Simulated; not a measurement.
Runs of the program on Lu2Se3. It takes space group P-3m1 (No. 164, trigonal). Conventional cell: a = 4.051 Å, b = 4.051 Å, c = 10.605 Å, α = 90.00°, β = 90.00°, γ = 120.00°. Lu (site symmetry 3m) has 6 Se at 2.71 to 2.99 Å as nearest neighbours. Se (site symmetry 3m) is surrounded by 3 Lu at 2.71 Å. Around Se (site symmetry -3m) lie 6 Lu at 2.99 Å. The cell was built by a generator and needn't be a form met in nature.

```csv
task,level,cell,cutoff (eV),target pressure (GPa),points for each segment of the path,gap on the mesh (eV),pressure (GPa),largest force (eV/Å)
relaxation of cell and atoms,PBEsol,relaxed to 20 GPa,420,20,-,none,20.0,-
band structure,r2SCAN,as given,500,-,14,2.35,(c),0.19
band structure,revPBE,as given,420,-,14,2.00,(a),0.11
band structure,BLYP,as given,420,-,14,2.02,2.5,0.17
band structure,PBEsol,as given,420,-,14,1.86,-2.4,0.27
relaxation of cell and atoms,PBEsol,relaxed to 30 GPa,420,30,-,none,30.0,-
band structure,LDA,as given,420,-,14,(d),(b),0.50
band structure,RPBE,as given,420,-,14,2.02,1.8,0.16
```

Alike in all rows: potentials or basis built-in PAW; no spin polarisation; k mesh 6 × 6 × 3; smearing fermi-dirac 0.05 eV.

Q: Fill in the values left out.

A: (a) 1.3; (b) -4.3; (c) -1.0; (d) 1.80.

Caveats: the PAW data sets come from PBE, with cores solved anew for the run's functional, which leaves a small shift of forces and pressure; this functional lacks dispersion, which binds the layers, so the pressure and a relaxed spacing across them are unreliable (some runs); spin-orbit coupling is left out, which moves the levels of the heavy elements (some runs); the plane-wave basis is chosen anew once the cell has moved, so the energies of steps on either side of that aren't comparable (some runs).

A k mesh can miss the band edges, and the runs leave out spin-orbit coupling on Lu, Se.

A gap of «none» marks a metal or a gap under the smearing width.

Runs at the PBE level aren't shown here.

Wall time of the runs with 5 atoms in the input: revPBE band structure, 32 s; RPBE band structure, 33 s; LDA band structure, 33 s; PBEsol band structure, 34 s; BLYP band structure, 53 s; r2SCAN band structure, 56 s; PBEsol cell relaxation (2 runs), 2.2 min each. They ran on 2 threads of Arm Neoverse N1. Launch command: `dft run input.yaml --threads 2 --pin off --max-ram 5632MiB --backend cpu --events-out ev --progress --plain --runs-dir out`. Each time covers all that its run computed. The hosts were shared, and the program was a development build.
